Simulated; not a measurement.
Input

```yaml
crystal:
  lattice:
    - [3.009936456, 0.0, 0.0]
    - [0.0, 3.009936456, 0.0]
    - [0.0, 0.0, 3.009936456]
  atoms:
    - { symbol: Zr, position: [0.0, 0.0, 0.0] }
hamiltonian:
  xc: revpbe
  pseudopotentials:
    kind: paw
    paw:
      Zr: "pseudopotentials/Zr.paw"
basis:
  ecutwfc: 420
  fft_grid_basis: typed
kpoints:
  mp_grid: { grid: [12, 12, 12], shift: [0, 0, 0] }
magnetization:
  spin_polarized: false
scf:
  occupations: { method: fermi_dirac, width: 0.1 }
  lower_state_search: "off"
output:
  stress: true
  write_density: true
  write_potential: true
  elf: true
  volumetric_format: npy
```

and its output:

```
Engine: dft, aarch64-unknown-linux-gnu
Pseudopotentials: kind: paw
Pseudopotential: Zr, paw, valence charge 12, recommended cutoff 420 eV (normal) 
Functional definition: revPBE
  parameter kappa = 1.245
  parameter beta = 0.06672455060314922
  exchange = pbe_x(kappa = kappa, mu = beta*pi^2/3)
  correlation = pbe_c(beta = beta)
Crystal: 1 atoms, lattice volume = 27.269 Å³
Basis set: ecut = 420 eV, 515 PW (Γ)
Bands: 10, of which v1, the nominal top of the filled ones, is band 6 counted from 1 (5 counted from 0)
Symmetry: 48 space group operations
Space group: Pm-3m (ITA 221), of the structure as read, at distance tolerance 3.0e-5 Å
k-points: 84 of 1728
Non-local potential: Zr, projectors of the file, l = 0: 3, l = 1: 2, l = 2: 2, l = 3: 2
PAW form: soft (Blöchl's): semilocal exchange-correlation on the pseudo side does not see the compensation charge
PAW frozen core: Zr, regenerated for the run's functional, and the local potential with it (the file was generated under x = pbe(κ = 0.804, μ = 0.2195149727645171), c = pbe(β = 0.06672455060314922))
PAW one-centre angular grid: Zr, 590 points (default); XC on 64 Gauss nodes
Initial density: superposition of atomic densities (neutral atoms: chi_scale 0, normalization atom), corrected by the library's trained network
Initial wavefunctions: pseudopotential atomic-orbital guess
Functional: x = revpbe(κ = 1.245, μ = 0.2195149727645171), c = pbe(β = 0.06672455060314922)
SCF iter   1: F=—  HF=-4187.811946 eV  |F-HF|=—  |Δ(HF+E_count)|=         —  Δρ=3.26e-3  dr2=3.89e-3  ethr=1.77e-3  ⟨swp⟩=5.0  Hψ=4732  notcnv=0
SCF iter   2: F=—  HF=-4187.810923 eV  |F-HF|=—  |Δ(HF+E_count)|=   1.02e-3  Δρ=1.87e-3  dr2=1.25e-3  ethr=3.25e-5  ⟨swp⟩=1.0  Hψ=1512  notcnv=0
SCF iter   3: F=—  HF=-4187.810913 eV  |F-HF|=—  |Δ(HF+E_count)|=   1.02e-5  Δρ=2.09e-4  dr2=7.46e-6  ethr=1.04e-5  ⟨swp⟩=2.1  Hψ=1093  notcnv=0
SCF iter   4: F=—  HF=-4187.810919 eV  |F-HF|=—  |Δ(HF+E_count)|=   6.23e-6  Δρ=3.78e-5  dr2=1.59e-7  ethr=6.22e-8  ⟨swp⟩=2.8  Hψ=1364  notcnv=0
iter 5 did not close the SCF: its close was put off for the readings that it lacked (scf_convergence_deferred on its scf_iter line)
SCF iter   5: F=-4187.810919 eV  HF=-4187.810919 eV  |F-HF|=4.53e-10  |Δ(HF+E_count)|=   2.78e-8  Δρ=9.24e-6  dr2=1.13e-8  ethr=1.32e-9  ⟨swp⟩=2.1  Hψ=1284  notcnv=0
SCF iter   6: F=-4187.810919 eV  HF=-4187.810919 eV  |F-HF|=1.29e-10  |Δ(HF+E_count)|=   2.24e-9  Δρ=8.33e-7  dr2=1.82e-10  ethr=9.43e-11  ⟨swp⟩=4.7  Hψ=4066  notcnv=0
SCF 1 converged in 6 iterations: F = -4187.810919 eV  dr2 = 1.82e-10
SCF converged after 6 iterations
Free energy (F): -4187.810919 eV
Harris-Foulkes:  -4187.810919 eV  (|F-HF|=1.29e-10)
Internal energy: -4187.737069 eV  (E = F + TS)
E sigma→0 (E₀):  -4187.773994 eV
Entropy (-TS):   -0.073849 eV (-73.849 meV/atom)
Fermi energy:    11.371336 eV
--- Per-component energies (eV) ---
  E_band       = -126.360393
  E_kinetic    = 331.165891
  E_local      = -737.227297  (includes V_loc(G=0)·N_el)
  E_nonlocal   = 81.289391
  E_hartree    = 233.933125
  E_xc         = -160.451571
  E_vxc        = -189.052580  (∫ρ·V_xc dr)
  E_paw        = -2959.081881  (= ΣΔE_a)
  E_vpaw       = -80.401686  (= ΣTr[D̂ρ^β])
  E_aug_tail   = 0.000025  (compensation charges beyond the density's cutoff)
  E_ewald      = -977.308872
  E_core_change = -0.055881  (= ΣΔE_core)
  E_smearing   = -0.073849  (= −TS)
  E_closure    = 0.000000  (closes the sum)
  Σ components = -4187.810919   (vs F -4187.810919, Δ=0.00e0)
--- Stress (GPa, compression-positive) ---
       -3.983162       0.000000       0.000000
        0.000000      -3.983162       0.000000
        0.000000       0.000000      -3.983162
  P = ⅓ Tr σ = -3.9832 GPa (-39.832 kbar)
--- Band table (eV; the first three rows and the last of 84) ---
  k-point 0: bands = ["-37.4196", "-14.9955", "-14.9955", "-14.9955", "6.5192", "9.9237", "9.9237", "16.3482", "16.3482", "16.3482"]
  k-point 1: bands = ["-37.4131", "-15.0591", "-14.9901", "-14.9901", "6.6765", "9.9678", "10.0764", "16.0928", "16.0928", "16.3654"]
  k-point 2: bands = ["-37.3955", "-15.2299", "-14.9755", "-14.9755", "7.1110", "10.0917", "10.5060", "15.4897", "15.4897", "16.4131"]
  k-point 83: bands = ["-37.1362", "-15.6490", "-15.6490", "-15.6490", "10.1522", "10.1522", "10.1522", "17.9028", "18.1847", "18.1847"]
```

The revPBE equation of state behind this needed 0.87 s of wall time on 2 threads of Arm Neoverse V2. The host was shared with other jobs. The program was a development build.
